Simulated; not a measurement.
Level of theory: DFT, PBE, scalar-relativistic, no spin polarisation; plane waves to 420 eV with PAW datasets, 8×8×8 k-mesh, Gaussian smearing of 0.05 eV. The datasets are the program's generated set soft_2.

A compound ScX3 has these computed properties.

```
Space group                                           : Pm-3m (No. 221)
Conventional cell                                     : a = 4.006 Å, b = 4.006 Å, c = 4.006 Å, α = 90.00°, β = 90.00°, γ = 90.00°
Volume                                                : 16.08 Å³/atom
Band gap                                              : zero (metallic)
Density of states at the Fermi level                  : 0.86 states/(eV·atom)
Bader charges                                         : Sc 1.64; X -0.55 e
Formation energy from the elements (0 K, uncorrected) : -1.04 eV/atom
Bulk modulus (Birch–Murnaghan)                        : 195 GPa
Pressure derivative B0′                               : 4.8
```

Sites: Sc on 1a, X on 3c.

**Question.** Which element is X?
A. Au
B. Os
C. Pt
D. Hg

**Answer.** C. X is Pt, so the compound is ScPt3.

The start was a prototype's sites filled with these elements; the Crystallography Open Database holds the compound in this structure.

These numbers lack spin–orbit coupling. The relaxed cell is 4 % larger in volume than the cell of this structure in the Crystallography Open Database (15.45 Å³/atom, 1967).

Run times: 8 of the runs behind this (PBE single point; inputs of 4 atoms) took 2.1 to 22 s of wall time each (median 2.1 s), on 2 threads of Arm Neoverse V1. Launch command: `dft run input.yaml --threads 2 --pin off --max-ram 2662MiB --backend cpu --events-out ev --progress --plain --runs-dir out`. The hosts were shared, so the times are rough. The program was a development build.
